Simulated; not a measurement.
## Relaxing iridium (beta-Sn type)

Theory: DFT, PBE, plane waves (420 eV) with PAW, scalar-relativistic.

k-point mesh 14×14×9, Fermi-Dirac smearing 0.1 eV, no spin polarisation. Cell and atoms relax.

Starting structure:

```yaml
crystal:
  lattice:
    - [-2.38726, 2.38726, 1.30344]
    - [2.38726, -2.38726, 1.30344]
    - [2.38726, 2.38726, -1.30344]
  atoms:
    - { symbol: Ir, position: [0.00000, 0.00000, 0.00000] }
    - { symbol: Ir, position: [0.75000, 0.25000, 0.50000] }
```

**Question.** The pressure at the start is 29.3 GPa. By how much does the volume change?

**Answer.** From 14.86 to 15.81 Å³ per atom, 6.4 %. The final cell has a = 2.681 Å, b = 6.549 Å, c = 3.601 Å.

The cell has left the beta-Sn structure type; it ends in Cmcm.

**Question.** How much energy does the relaxation gain?

**Answer.** 364.3 meV per atom.

Path of the relaxation (the plane waves are chosen anew near the end, which can shift the energy a little):

```tsv
step	E − E(final) (meV/atom)	V (Å³/atom)	P (GPa)	max force (eV/Å)
0	364.29	14.857	29.30	0.003
1	243.54	16.450	-3.96	0.000
2	238.20	16.265	-0.83	0.001
3	237.01	16.203	0.42	0.001
4	236.95	16.224	0.13	0.001
5	236.91	16.238	-0.10	0.002
6	236.73	16.235	-0.05	0.005
7	228.59	16.230	-0.32	0.038
8	193.37	16.175	-1.08	0.143
9	128.41	15.973	-0.49	0.249
10	65.18	15.772	-0.03	0.255
11	48.39	15.766	-1.02	0.087
12	46.77	15.706	-0.32	0.020
13	46.72	15.690	0.15	0.001
14	46.72	15.697	-0.07	0.002
15	46.72	15.695	0.00	0.000
16	16.22	15.695	3.14	0.002
17	2.78	15.728	1.81	0.001
18	2.03	15.899	-1.86	0.030
19	0.04	15.798	0.03	0.009
20	0.02	15.805	0.00	0.002
21	0.00	15.805	-0.01	0.002
```

The k-point mesh keeps fewer symmetry operations than the starting structure has, so the cell can leave it.

Run time: the PBE relaxation behind this (2 atoms in its input) took 8.8 min on one thread of Intel Xeon Platinum 8259CL (Skylake/Cascade Lake). Command: `dft run input.yaml --threads 1 --pin off --max-ram 3584MiB --backend cpu --events-out ev --progress --plain --runs-dir out`. The host was shared, so the time is rough. The program was a development build.
